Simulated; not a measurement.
# Energy, volume and coordination in Al4Te

The calculation used an electronic-structure code, DFT PBE, scalar-relativistic, plane waves, PAW. All cells share a 420 eV cutoff and Γ-centred k meshes spaced at most about 0.3 Å⁻¹ (about 0.25 or finer for metals, 2π included). No spin polarisation.

All energies are static (0 K, no zero-point motion). Rows are sorted by volume; energies count from the lowest form computed. Coordination counts Al atoms around Te (those within 1.25 times the shortest such distance or 1.15 times the sum of covalent radii; a plus sign parts nearer from farther groups; the shortest distance is added where it is long for a bond). The table shows 6 of 8 forms computed.

| row | form | source | atoms | coordination | V (Å³/atom) | gap on mesh (eV) | ΔE (meV/atom) |
| --- | --- | --- | --- | --- | --- | --- | --- |
| 1 | I4/mmm | invented | 5 | Te 8 from 3.1 Å | 20.8 | 0 | 0 |
| 2 | P4/mmm | invented | 5 | Te 10 | 21.7 | 0 | 100 |
| 3 | P4/nmm | invented | 10 | Te 4+4 | 23.0 | 0 | 114 |
| 4 | Fd-3m | invented | 10 | Te 4 | 24.4 | 0 | 206 |
| 5 | Im-3m | invented | 5 | Te 8 | 27.0 | 0 | ? |
| 6 | P4/mmm | invented | 5 | Te 8 | 38.5 | 0 | 395 |

The cell of row 5:

```yaml
crystal:
  lattice:
    - [-3.23040, 3.23040, 3.23040]
    - [3.23040, -3.23040, 3.23040]
    - [3.23040, 3.23040, -3.23040]
  atoms:
    - { symbol: Al, position: [0.50000, 0.50000, 0.50000] }
    - { symbol: Al, position: [0.50000, 0.00000, 0.00000] }
    - { symbol: Al, position: [0.00000, 0.00000, 0.50000] }
    - { symbol: Al, position: [0.00000, 0.50000, 0.00000] }
    - { symbol: Te, position: [0.00000, 0.00000, 0.00000] }
```

Q: How far above the lowest form does the open row lie?

A: 0.56 eV/atom, which puts it above row 6, the highest in the table. Counting Al atoms around Te, row 5 has Te 8 and the lowest form (row 1) has Te 8 from 3.1 Å.

An observed structure of this formula, if there is one, may be missing.

Spin–orbit coupling, which can matter for Te, is left out. Cells relaxed within their symmetry can be saddle points. Some structure types and database cells were kept out of the candidates from the start, so a known form may be missing.
